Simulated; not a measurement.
Level of theory: DFT PBE, scalar-relativistic, plane waves, PAW. All cells share a 420 eV cutoff and Γ-centred k meshes spaced at most about 0.3 Å⁻¹ (2π included). No spin polarisation in the final relaxations.

Temperature and zero-point effects are left out.

Compare these two cells of Sb₂O₅, each relaxed at this level.

A. Space group Fmm2 (No. 42), orthorhombic, a = 7.489 Å, b = 8.799 Å, c = 6.957 Å. Around Sb lie 5 O at 1.95–1.98 Å; O on a site of symmetry m has 2 Sb at 1.95–1.98 Å; O on a site of symmetry 2 is surrounded by 2 Sb at 1.95 Å; O on a site of symmetry mm2 is surrounded by 2 Sb at 1.96 Å.

B. Space group C2 (No. 5), monoclinic, a = 9.494 Å, b = 4.894 Å, c = 4.951 Å, β = 110.3°. Sb is surrounded by 5 O at 1.93–2.01 Å; O on a site of symmetry 1 is surrounded by 2 Sb at 1.93–1.99 Å; O on a second site of symmetry 1 has 2 Sb at 1.93–2.01 Å; O on a site of symmetry 2 is surrounded by 2 Sb at 1.94 Å.

**Question.** Which form is favoured at zero pressure, and by what margin per atom?

**Answer.** B is lower, by 85 meV/atom. A has space group Fmm2 (No. 42), 16.4 Å³/atom and a gap of 0.14 eV on its mesh; B has space group C2 (No. 5), 15.4 Å³/atom and a gap of 1.10 eV. The denser one is the lower, and pressure would at first widen the difference. Both come from invented guesses. The part of the Crystallography Open Database at hand lists Sb2O5 in space groups No. 15, 227; no cell shown has one of them.

These runs have no spin–orbit coupling, which can matter for Sb. Kohn–Sham gaps at this level usually fall short of measured ones. The missing spin–orbit coupling can work the other way here. Cells relaxed within their symmetry can be saddle points. The C2 cell of Sb2O5 came from shaking the Fmm2 one.

Of two of the runs behind this (PBE cell relaxation; inputs of 7 atoms), the shorter needed 90 s of wall time and the longer 2.2 min, on one thread of Arm Neoverse V1. Launch command: `dft run input.yaml --threads 1 --pin off --max-ram 2560MiB --backend cpu --events-out ev --progress --plain --runs-dir out`. The hosts were shared, and the program was a development build.
